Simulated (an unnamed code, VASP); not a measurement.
**Si10HF (Si(111)-(1x1)-F, top site, H below): VASP beside the unnamed code**

Wanted: the spread between two codes on one cell, functional and k mesh. Of the first pair: The cell is taken from a series of runs on this material, whose earlier steps may have relaxed, scaled, displaced or heated it; both programs get it as it stands.

Calculated with the unnamed code; plane waves, with VASP 6.6.1 beside it; PBE.

**1. The starting structure**

The cell holds 12 atoms: 1 H, 10 Si and 1 F. Its edges and angles: a = 3.840 Å, b = 3.840 Å, c = 34.504 Å, α = 90.0°, β = 90.0°, γ = 120.0°. Vacuum lies along c.

**2. The unnamed code: single point, PBE, pair 1**

The unnamed code runs on its default PAW (the set named soft_2) files.

With cell and atoms fixed, the geometry can't cause a difference; cores, projectors, grids and the points listed under the comparison can.

Contents of input.yaml:

```yaml
crystal:
  lattice:
    - [3.8395898233, 0.0, 0.0]
    - [-1.9197949117, 3.3251823271, 0.0]
    - [0.0, 0.0, 34.5038008372]
  atoms:
    - { symbol: H, position: [0.0, 0.0, 0.2607147723] }
    - { symbol: Si, position: [0.0, 0.0, 0.3043143] }
    - { symbol: Si, position: [0.6666666667, 0.3333333333, 0.3270292755] }
    - { symbol: Si, position: [0.6666666667, 0.3333333333, 0.395174202] }
    - { symbol: Si, position: [0.3333333333, 0.6666666667, 0.4178891775] }
    - { symbol: Si, position: [0.3333333333, 0.6666666667, 0.4865180879] }
    - { symbol: Si, position: [0.0, 0.0, 0.5097193701] }
    - { symbol: Si, position: [0.0, 0.0, 0.5782951347] }
    - { symbol: Si, position: [0.6666666667, 0.3333333333, 0.6014782259] }
    - { symbol: Si, position: [0.6666666667, 0.3333333333, 0.6701243816] }
    - { symbol: Si, position: [0.3333333333, 0.6666666667, 0.6924091803] }
    - { symbol: F, position: [0.3333333333, 0.6666666667, 0.7393627287] }
kpoints:
  mp_grid: { grid: [12, 12, 1] }
  band_path:
    path: [[0, 0, 0], [0.5, 0, 0], [0.33333333, 0.33333333, 0], [0, 0, 0]]
    npoints: 24
hamiltonian:
  xc: pbe
scf:
  occupations: { method: fermi_dirac, width: 0.05 }
  convergence: { dr2_threshold: 1.0e-09 }
efield:
  axis: 3
  dipole_correction: true
  ramp_position: 0.97
  ramp_width: 0.06
output:
  fatbands: true
  dos: { projected: true, e_range: [-8, 5] }
  write_potential: true
  write_density: true
  volumetric_format: npy
  elf: true
```

Command:

```console
$ dft run input.yaml --threads 2 --pin off --max-ram 3072MiB --backend cpu --events-out ev --progress --plain --runs-dir out
```

Numbers of over 12 decimals in the logs are rounded to 6 here.

Output:

```text
Engine: dft, aarch64-unknown-linux-gnu
Pseudopotentials: kind: paw
Pseudopotential: H, paw, valence charge 1, recommended cutoff 420 eV (normal), H.paw
Pseudopotential: Si, paw, valence charge 4, recommended cutoff 420 eV (normal), Si.paw
Pseudopotential: F, paw, valence charge 7, recommended cutoff 420 eV (normal), F.paw
Functional definition: PBE
  parameter kappa = 0.804
  parameter beta = 0.066725
  exchange = pbe_x(kappa = kappa, mu = beta*pi^2/3)
  correlation = pbe_c(beta = beta)
Crystal: 12 atoms, lattice volume = 440.522 Å³
Basis set: ecut = 420 eV, 8563 PW (Γ)
Bands: 36, of which v1, the nominal top of the filled ones, is band 24 counted from 1 (23 counted from 0)
Symmetry: 6 space group operations
Space group: P3m1 (ITA 156), of the structure as read, at distance tolerance 7.6e-5 Å
k-points: 19 of 144 (time reversal used)
Non-local potential: H, projectors of the file, l = 0: 2, l = 1: 1
Non-local potential: Si, projectors of the file, l = 0: 2, l = 1: 2, l = 2: 2
Non-local potential: F, projectors of the file, l = 0: 2, l = 1: 2, l = 2: 1
PAW form: soft (Blöchl's): semilocal exchange-correlation on the pseudo side does not see the compensation charge
PAW one-centre angular grid: H, 110 points (default); XC on 64 Gauss nodes
PAW one-centre angular grid: Si, 110 points (default); XC on 64 Gauss nodes
PAW one-centre angular grid: F, 110 points (default); XC on 64 Gauss nodes
Initial density: superposition of atomic densities (neutral atoms: chi_scale 0, normalization atom), corrected by the library's trained network
Initial wavefunctions: pseudopotential atomic-orbital guess
Functional: x = pbe(κ = 0.804, μ = 0.219515), c = pbe(β = 0.066725)
SCF iter   1: F=—  HF=-7182.950476 eV  |F-HF|=—  |Δ(HF+E_count)|=         —  Δρ=1.65e-3  dr2=1.02e-1  ethr=1.77e-3  p=-0.134 e·Å  D=-5.51e-2 V/Å  ΔV_dip=1.90 eV  dr2_dipole=6.40e-3  V_vac-E_F(+/−)=5.65/3.75 eV  ⟨swp⟩=10.5  Hψ=4575  notcnv=0  defer=6
efield: sawtooth ramp at fractional position 0.9700 (set: `efield.ramp_position`, or a place that a band, a saddle search or an elastic batch's reference lends), width 0.0600; the density the first Hamiltonian is built on has a dipole p = -0.134 e·Å; the dipole correction subtracts the counter field D = -5.51e-2 V/Å, which shifts the + side's vacuum level by +1.90 eV against the − side's; the planar-averaged density in the ramp window peaks in size at 5.0e-6 e/Å³
preconditioner: auto → Resta (q_TF=auto, 1.886 Å⁻¹)  ε∞=3.1  [insulator: Δε(μ)=0.785 eV  Ē_g=8.257 eV  σ=0.050 eV  W_gap=1.00  n_scr=20 (ndim 8)  ℏωp=12.0 eV  f_vac=0.473  D(μ)=0.00/eV (n_scr^D=0)  ε∞_Penn≈3.1  vacuum switching on, ρ_ref=4.9e-3 e/Å³]
SCF iter   2: F=—  HF=-7182.938592 eV  |F-HF|=—  |Δ(HF+E_count)|=   1.19e-2  Δρ=9.15e-4  dr2=1.60e-2  ethr=2.12e-4  p=-0.113 e·Å  D=-4.63e-2 V/Å  ΔV_dip=1.60 eV  dr2_dipole=4.78e-3  V_vac-E_F(+/−)=5.92/4.32 eV  ⟨swp⟩=3.2  Hψ=1121  notcnv=0  defer=87
SCF iter   3: F=—  HF=-7182.937344 eV  |F-HF|=—  |Δ(HF+E_count)|=   1.25e-3  Δρ=4.66e-4  dr2=3.18e-3  ethr=3.34e-5  p=-0.134 e·Å  D=-5.50e-2 V/Å  ΔV_dip=1.90 eV  dr2_dipole=3.83e-4  V_vac-E_F(+/−)=6.02/4.12 eV  ⟨swp⟩=2.2  Hψ=846  notcnv=0  defer=87
SCF iter   4: F=—  HF=-7182.937711 eV  |F-HF|=—  |Δ(HF+E_count)|=   3.67e-4  Δρ=2.26e-4  dr2=1.16e-3  ethr=6.62e-6  p=-0.132 e·Å  D=-5.42e-2 V/Å  ΔV_dip=1.87 eV  dr2_dipole=3.19e-4  V_vac-E_F(+/−)=6.08/4.21 eV  ⟨swp⟩=2.3  Hψ=1011  notcnv=0  defer=87
SCF iter   5: F=—  HF=-7182.937849 eV  |F-HF|=—  |Δ(HF+E_count)|=   1.39e-4  Δρ=9.72e-5  dr2=2.03e-4  ethr=2.41e-6  p=-0.139 e·Å  D=-5.72e-2 V/Å  ΔV_dip=1.97 eV  dr2_dipole=1.98e-5  V_vac-E_F(+/−)=6.18/4.21 eV  ⟨swp⟩=2.1  Hψ=886  notcnv=0  defer=84
SCF iter   6: F=—  HF=-7182.937850 eV  |F-HF|=—  |Δ(HF+E_count)|=   6.99e-7  Δρ=4.67e-5  dr2=1.50e-5  ethr=4.23e-7  p=-0.140 e·Å  D=-5.73e-2 V/Å  ΔV_dip=1.98 eV  dr2_dipole=1.04e-6  V_vac-E_F(+/−)=6.20/4.22 eV  ⟨swp⟩=2.6  Hψ=1048  notcnv=0  defer=84
SCF iter   7: F=—  HF=-7182.937850 eV  |F-HF|=—  |Δ(HF+E_count)|=   5.19e-7  Δρ=2.09e-5  dr2=2.43e-6  ethr=3.13e-8  p=-0.140 e·Å  D=-5.76e-2 V/Å  ΔV_dip=1.99 eV  dr2_dipole=3.86e-8  V_vac-E_F(+/−)=6.21/4.22 eV  ⟨swp⟩=2.2  Hψ=941  notcnv=0  defer=84
SCF iter   8: F=—  HF=-7182.937890 eV  |F-HF|=—  |Δ(HF+E_count)|=   4.00e-5  Δρ=4.69e-6  dr2=1.43e-7  ethr=5.07e-9  p=-0.140 e·Å  D=-5.76e-2 V/Å  ΔV_dip=1.99 eV  dr2_dipole=8.79e-9  V_vac-E_F(+/−)=6.21/4.22 eV  ⟨swp⟩=2.1  Hψ=971  notcnv=0  defer=84
SCF iter   9: F=—  HF=-7182.937890 eV  |F-HF|=—  |Δ(HF+E_count)|=   7.49e-8  Δρ=2.29e-6  dr2=2.22e-8  ethr=2.98e-10  p=-0.140 e·Å  D=-5.76e-2 V/Å  ΔV_dip=1.99 eV  dr2_dipole=1.74e-10  V_vac-E_F(+/−)=6.21/4.22 eV  ⟨swp⟩=2.0  Hψ=1043  notcnv=0  defer=84
SCF iter  10: F=—  HF=-7182.937890 eV  |F-HF|=—  |Δ(HF+E_count)|=   5.56e-9  Δρ=1.01e-6  dr2=4.16e-9  ethr=4.63e-11  p=-0.140 e·Å  D=-5.76e-2 V/Å  ΔV_dip=1.99 eV  dr2_dipole=6.23e-11  V_vac-E_F(+/−)=6.21/4.22 eV  ⟨swp⟩=2.0  Hψ=1056  notcnv=0  defer=84
SCF iter  11: F=-7182.937890 eV  HF=-7182.937890 eV  |F-HF|=2.91e-10  |Δ(HF+E_count)|=  9.08e-10  Δρ=2.24e-7  dr2=4.19e-10  ethr=2.08e-12  p=-0.140 e·Å  D=-5.76e-2 V/Å  ΔV_dip=1.99 eV  dr2_dipole=6.14e-11  V_vac-E_F(+/−)=6.21/4.22 eV  ⟨swp⟩=13.6  Hψ=2731  notcnv=0
SCF 1 converged in 11 iterations: F = -7182.937890 eV  dr2 = 4.19e-10
  greatest PAW one-centre occupation: 0.933 electrons in one spin orbital (limit 2), on the F atom at site 11 (counted from 0), in its partial waves of l = 0
NSCF: frozen V_eff on 73 k-points
efield: sawtooth ramp at fractional position 0.9700 (kept from the solve that this one continues, or follows in the run), width 0.0600; the density the first Hamiltonian is built on has a dipole p = -0.140 e·Å; the dipole correction subtracts the counter field D = -5.76e-2 V/Å, which shifts the + side's vacuum level by +1.99 eV against the − side's; the planar-averaged density in the ramp window peaks in size at 1.1e-6 e/Å³
WARN: The output density's exchange-correlation potential varies sharply where the density is thin. Do not read a vacuum level from v_tot or v_xc, or from such a field of the output density. On a cell that repeats whose density bears no net charge and no dipole along the vacuum's axis use v_es (v_loc + v_h of the components); under efield.dipole_correction with no amplitude use v_es + v_field, which holds any externa [...]
SCF converged after 11 iterations
Free energy (F): -7182.937890 eV
Harris-Foulkes:  -7182.937890 eV  (|F-HF|=2.91e-10)
Internal energy: -7182.937868 eV  (E = F + TS)
E sigma→0 (E₀):  -7182.937879 eV
Entropy (-TS):   -0.000022 eV (-0.002 meV/atom)
Fermi energy:    0.413214 eV
Dipole field:    D = -0.057635 V/Å  (p = -0.140311 e·Å, saw-weighted, corrected)
Work function:   Φ+ = 6.2118 eV   Φ− = 4.2230 eV
Levels:          The Fermi level and band energies are counted from a zero that moves with the ramp; work functions are not
--- Per-component energies (eV) ---
  E_band       = -282.759277
  E_kinetic    = 623.958935
  E_local      = -22374.511363  (includes V_loc(G=0)·N_el)
  E_nonlocal   = 334.004219
  E_hartree    = 10901.445714
  E_xc         = -639.903991
  E_vxc        = -580.210791  (∫ρ·V_xc dr)
  E_paw        = -5329.039278  (= ΣΔE_a)
  E_vpaw       = -91.622780  (= ΣTr[D̂ρ^β])
  E_aug_tail   = 0.000907  (compensation charges beyond the density's cutoff)
  E_efield     = 0.004043  (sawtooth field / dipole correction)
  E_vefield    = 2.728644  (∫n·V_field dr)
  E_ewald      = 9301.102946
  E_smearing   = -0.000022  (= −TS)
  E_closure    = 0.000000  (closes the sum)
  Σ components = -7182.937890   (vs F -7182.937890, Δ=0.00e0)
--- Band table (eV; the first three rows and the last of 19) ---
  k-point 0: bands = [... 20 lower, -0.2108, -0.2108, 0.0436, 0.0436, 1.6132, 1.7158, 1.9540, 2.2825, ... 8 higher]
  k-point 1: bands = [... 20 lower, -0.6801, -0.5112, -0.3254, -0.0601, 1.9637, 2.1735, 2.3644, 2.4402, ... 8 higher]
  k-point 2: bands = [... 20 lower, -1.0200, -0.9322, -0.6233, -0.3345, 1.7948, 2.0329, 2.2411, 2.6465, ... 8 higher]
  k-point 18: bands = [... 20 lower, -2.4927, -2.3888, -2.2742, -2.0163, 1.7983, 2.0503, 2.1650, 2.7803, ... 8 higher]
```

Run time: 2.2 min. Hardware: 2 threads of Arm Neoverse V1, shared host; peak memory 1 GiB.

In the SCF lines HF is the Harris–Foulkes energy and dr2 the Hartree energy of the density residual, in eV; the loop may stop once dr2 is under the threshold and the program's other checks hold. Hψ counts applications of the Hamiltonian.

**3. VASP: single point, PBE, pair 1**

The same cell, functional, mesh and smearing now go to VASP, with its own data sets.

Lines of VASP's logs that name or quote its potential files are left out.

Contents of INCAR:

```
SYSTEM = Si10HF
PREC = Accurate
ENCUT = 520
EDIFF = 1E-06
NELM = 120
ISMEAR = -1
SIGMA = 0.05
LREAL = .FALSE.
ALGO = Normal
GGA = PE
NBANDS = 36
LORBIT = 11
LWAVE = .FALSE.
LCHARG = .FALSE.
ISIF = 2
LDIPOL = .TRUE.
IDIPOL = 3
DIPOL = 0.5 0.5 0.498
LVHAR = .TRUE.
LASPH = .TRUE.
GGA_COMPAT = .FALSE.
EFERMI = MIDGAP
NELMDL = -8
KPAR = 2
```

Contents of POSCAR:

```
Si10HF
1.0
    3.8395898233      0.0000000000      0.0000000000
   -1.9197949117      3.3251823271      0.0000000000
    0.0000000000      0.0000000000     34.5038008372
H Si F
1 10 1
Direct
    0.0000000000      0.0000000000      0.2607147723
    0.0000000000      0.0000000000      0.3043143000
    0.6666666667      0.3333333333      0.3270292755
    0.6666666667      0.3333333333      0.3951742020
    0.3333333333      0.6666666667      0.4178891775
    0.3333333333      0.6666666667      0.4865180879
    0.0000000000      0.0000000000      0.5097193701
    0.0000000000      0.0000000000      0.5782951347
    0.6666666667      0.3333333333      0.6014782259
    0.6666666667      0.3333333333      0.6701243816
    0.3333333333      0.6666666667      0.6924091803
    0.3333333333      0.6666666667      0.7393627287
```

Contents of KPOINTS:

```
Automatic mesh
0
Gamma
12 12 1
0 0 0
```

Potentials, in the order of the species: H, Si and F (PBE family, release 64).

Command:

```console
$ mpirun -np 2 vasp_std
```

Output:

```text
[banner, memory and clock lines left out]
running    2 mpi-ranks, on    1 nodes
 distrk:  each k-point on    1 cores,    2 groups
 distr:  one band on    1 cores,    1 groups

 POSCAR found type information on POSCAR H SiF
 POSCAR found :  3 types and      12 ions
 LDA part: xc-table for (Slater+PW92), standard interpolation
 POSCAR, INCAR and KPOINTS ok, starting setup
 FFT: planning ... GRIDC
 FFT: planning ... GRID_SOFT
 FFT: planning ... GRID
 WAVECAR not read
 entering main loop
       N       E                     dE             d eps       ncg     rms          rms(c)
DAV:   1     0.244344546371E+03    0.24434E+03   -0.16884E+04  1376   0.102E+03
DAV:   2    -0.361707190013E+02   -0.28052E+03   -0.26613E+03  1904   0.194E+02
DAV:   3    -0.636577500091E+02   -0.27487E+02   -0.27088E+02  1596   0.624E+01
DAV:   4    -0.644876276727E+02   -0.82988E+00   -0.82638E+00  1864   0.124E+01
DAV:   5    -0.645216623603E+02   -0.34035E-01   -0.34023E-01  1992   0.246E+00
DAV:   6    -0.645225508297E+02   -0.88847E-03   -0.88834E-03  2032   0.348E-01
DAV:   7    -0.645225837924E+02   -0.32963E-04   -0.32958E-04  1968   0.604E-02
DAV:   8    -0.645225854193E+02   -0.16269E-05   -0.16270E-05  1728   0.105E-02    0.128E+01
DAV:   9    -0.631129786229E+02    0.14096E+01   -0.28932E+00  1800   0.113E+01    0.765E+00
DAV:  10    -0.628098331346E+02    0.30315E+00   -0.12162E+00  1584   0.446E+00    0.224E+00
DAV:  11    -0.627876346514E+02    0.22198E-01   -0.20225E-01  1748   0.277E+00    0.633E-01
DAV:  12    -0.627871780132E+02    0.45664E-03   -0.38069E-02  1628   0.111E+00    0.273E-01
DAV:  13    -0.627888315316E+02   -0.16535E-02   -0.16788E-02  1784   0.683E-01    0.245E-01
DAV:  14    -0.627885155732E+02    0.31596E-03   -0.44093E-03  1716   0.424E-01    0.864E-02
[...]
DAV:  20    -0.627890941530E+02   -0.39805E-04   -0.51410E-06  1728   0.117E-02    0.460E-03
DAV:  21    -0.627891263657E+02   -0.32213E-04   -0.24977E-06  1472   0.662E-03    0.248E-03
DAV:  22    -0.627891436823E+02   -0.17317E-04   -0.66203E-07  1312   0.312E-03    0.199E-03
DAV:  23    -0.627891782193E+02   -0.34537E-04   -0.35289E-06  1508   0.810E-03    0.263E-03
DAV:  24    -0.627891841203E+02   -0.59010E-05   -0.26350E-07  1176   0.260E-03    0.222E-03
DAV:  25    -0.627891940915E+02   -0.99713E-05   -0.12361E-06  1236   0.529E-03    0.494E-04
DAV:  26    -0.627891952201E+02   -0.11286E-05   -0.15209E-07  1204   0.165E-03    0.578E-04
DAV:  27    -0.627891960761E+02   -0.85603E-06   -0.29631E-08  1008   0.736E-04
   1 F= -.62789196E+02 E0= -.62789185E+02  d E =-.216925E-04
```

Parts of OUTCAR (step 3):

```text
ion  position               nearest neighbor table
   1  0.000  0.000  0.261-   2 1.50
   2  0.000  0.000  0.304-   1 1.50   3 2.35   3 2.35   3 2.35
   3  0.667  0.333  0.327-   2 2.35   4 2.35   2 2.35   2 2.35
   4  0.667  0.333  0.395-   5 2.35   5 2.35   3 2.35   5 2.35
   5  0.333  0.667  0.418-   4 2.35   4 2.35   4 2.35   6 2.37
   6  0.333  0.667  0.487-   7 2.36   7 2.36   7 2.36   5 2.37
   7  0.000  0.000  0.510-   6 2.36   6 2.36   6 2.36   8 2.37
   8  0.000  0.000  0.578-   9 2.36   9 2.36   9 2.36   7 2.37
   9  0.667  0.333  0.601-   8 2.36   8 2.36   8 2.36  10 2.37
  10  0.667  0.333  0.670-  11 2.35  11 2.35  11 2.35   9 2.37
  11  0.333  0.667  0.692-  12 1.62  10 2.35  10 2.35  10 2.35
  12  0.333  0.667  0.739-  11 1.62

  LATTYP: Found a hexagonal cell.
 ALAT       =     3.8395898233
 C/A-ratio  =     8.9863246922

 Subroutine GETGRP returns: Found  6 space group operations
 (whereof  6 operations were pure point group operations)

The static configuration has the point symmetry C_3v.

 Found     19 irreducible k-points:

   k-points           NKPTS =     19   k-points in BZ     NKDIM =     19   number of bands    NBANDS=     36

   dimension x,y,z NGX =    30 NGY =   30 NGZ =  270
   dimension x,y,z NGXF=    60 NGYF=   60 NGZF=  540

   ENCUT  =  520.0 eV  38.22 Ry    6.18 a.u.   7.14  7.14 64.15*2*pi/ulx,y,z

   NELECT =      48.0000    total number of electrons

 k-points in reciprocal lattice and weights: Automatic mesh
   0.00000000  0.00000000  0.00000000       0.007
   0.08333333  0.00000000  0.00000000       0.042
   0.16666667  0.00000000  0.00000000       0.042
   0.25000000  0.00000000  0.00000000       0.042
   0.33333333  0.00000000  0.00000000       0.042
   0.41666667  0.00000000  0.00000000       0.042
   0.50000000  0.00000000  0.00000000       0.021
   0.08333333  0.08333333  0.00000000       0.042
   0.16666667  0.08333333  0.00000000       0.083
[...]
0.33333333  0.25000000  0.00000000       0.083
   0.33333333  0.33333333  0.00000000       0.014

 dipolmoment           0.000000      0.000000      0.144277 electrons x Angstroem

 average (electrostatic) potential at core
       1 -36.8570       2 -89.2440       3 -89.2273       4 -89.3472       5 -89.3510
       6 -89.3257       7 -89.3294       8 -89.3240       9 -89.3526      10 -88.9876
      11 -89.7235      12 -80.4730

 E-fermi :   0.1587

 k-point     1 :       0.0000    0.0000    0.0000
  band No.  band energies     occupation
    ...
     20      -0.7937      2.00000
     21      -0.4663      1.99999
     22      -0.4663      1.99999
     23      -0.2124      1.99881
     24      -0.2124      1.99881
     25       1.3605      0.00000
     26       1.4637      0.00000
     27       1.7031      0.00000
     28       2.0320      0.00000
     29       2.2410      0.00000
    ...

 k-point     2 :       0.0833    0.0000    0.0000
  band No.  band energies     occupation
    ...
     20      -0.9914      2.00000
     21      -0.9347      2.00000
     22      -0.7661      2.00000
     23      -0.5807      2.00000
     24      -0.3157      1.99985
     25       1.7095      0.00000
     26       1.9225      0.00000
     27       2.1133      0.00000
     28       2.1888      0.00000
     29       2.4909      0.00000
    ...

 k-point     3 :       0.1667    0.0000    0.0000
  band No.  band energies     occupation
    ...
     20      -1.6776      2.00000
     21      -1.2744      2.00000
     22      -1.1863      2.00000
     23      -0.8781      2.00000
     24      -0.5894      2.00000
     25       1.5426      0.00000
     26       1.7802      0.00000
     27       1.9886      0.00000
     28       2.3951      0.00000
     29       2.4295      0.00000
    ...

  Total        2.4416076      2.4416076      0.4827707     -0.0000000      0.0000000      0.0000000
  in kB        8.8801278      8.8801278      1.7558373     -0.0000000      0.0000000      0.0000000
  external PRESSURE =       6.5053643 kB  Pullay stress =       0.0000000 kB

  energy-cutoff  :      520.00
  volume of cell :      440.52
      direct lattice vectors                 reciprocal lattice vectors
     3.839589823  0.000000000  0.000000000     0.260444487  0.150367694  0.000000000
    -1.919794912  3.325182327  0.000000000     0.000000000  0.300735389  0.000000000
     0.000000000  0.000000000 34.503800837     0.000000000  0.000000000  0.028982314

 POSITION                                       TOTAL-FORCE (eV/Angst)
 -----------------------------------------------------------------------------------
      0.00000      0.00000      8.99565        -0.000000      0.000000      0.011288
      0.00000      0.00000     10.50000        -0.000000      0.000000      0.062073
      1.91979      1.10839     11.28375         0.000000      0.000000     -0.182041
      1.91979      1.10839     13.63501        -0.000000      0.000000     -0.024259
     -0.00000      2.21679     14.41876        -0.000000      0.000000      0.140433
     -0.00000      2.21679     16.78672        -0.000000      0.000000      0.000884
      0.00000      0.00000     17.58726        -0.000000      0.000000     -0.000418
      0.00000      0.00000     19.95338        -0.000000      0.000000      0.000652
      1.91979      1.10839     20.75328        -0.000000      0.000000     -0.000790
      1.91979      1.10839     23.12184        -0.000000      0.000000     -0.001021
     -0.00000      2.21679     23.89075        -0.000000      0.000000     -0.214023
     -0.00000      2.21679     25.51082         0.000000     -0.000000      0.207223
 -----------------------------------------------------------------------------------
    total drift:                                0.000000     -0.000000     -0.001100

  FREE ENERGIE OF THE ION-ELECTRON SYSTEM (eV)
  ---------------------------------------------------
  free  energy   TOTEN  =       -62.7891960761 eV

  energy  without entropy=      -62.7891743837  energy(sigma->0) =      -62.78918523

 vacuum level on the upper side and lower side of the slab         6.431         4.385

 total charge
# of ion       s       p       d       tot
------------------------------------------
    1        0.557   0.013   0.000   0.570
    2        0.742   0.963   0.000   1.705
    3        0.747   0.954   0.000   1.700
    4        0.749   0.944   0.000   1.693
    5        0.750   0.939   0.000   1.690
    6        0.751   0.936   0.000   1.686
    7        0.751   0.935   0.000   1.686
    8        0.751   0.935   0.000   1.686
    9        0.750   0.933   0.000   1.683
   10        0.753   0.969   0.000   1.723
   11        0.735   0.905   0.000   1.640
   12        1.748   4.369   0.000   6.117
--------------------------------------------------
tot          9.783  13.796   0.000  23.579

[... 3 further parts left out ...]
```

**4. Differences**

Known differences besides the potentials themselves: the cutoff is 420 eV in the unnamed code and 520 eV in VASP. Total energies have different zeros and are not compared.

Compared:

```
              quantity  unnamed  VASP  difference
gap on the k mesh (eV)   0.794  0.797      -0.003
```

A gap on the mesh is an upper bound, since the band edges may lie between its points. Where the cell holds vacuum, a pressure given here is an average over it and none of the material.

[end of part 1 of 2]

[Lines on the potential files, build, host, timing and source positions are cut from VASP's logs without a mark.]

[Logs are printed without paths, hosts, clocks, repeated set-up lines and the standing remarks that a program may print on its own settings, such as how far it seeks lower states.]

[Hosts, paths, dates, database ids (printed as entryN), source tags and the programs' standing remarks are cut or masked in the printed files.]

[VASP runs that did not converge can be left out without a line of their own.]
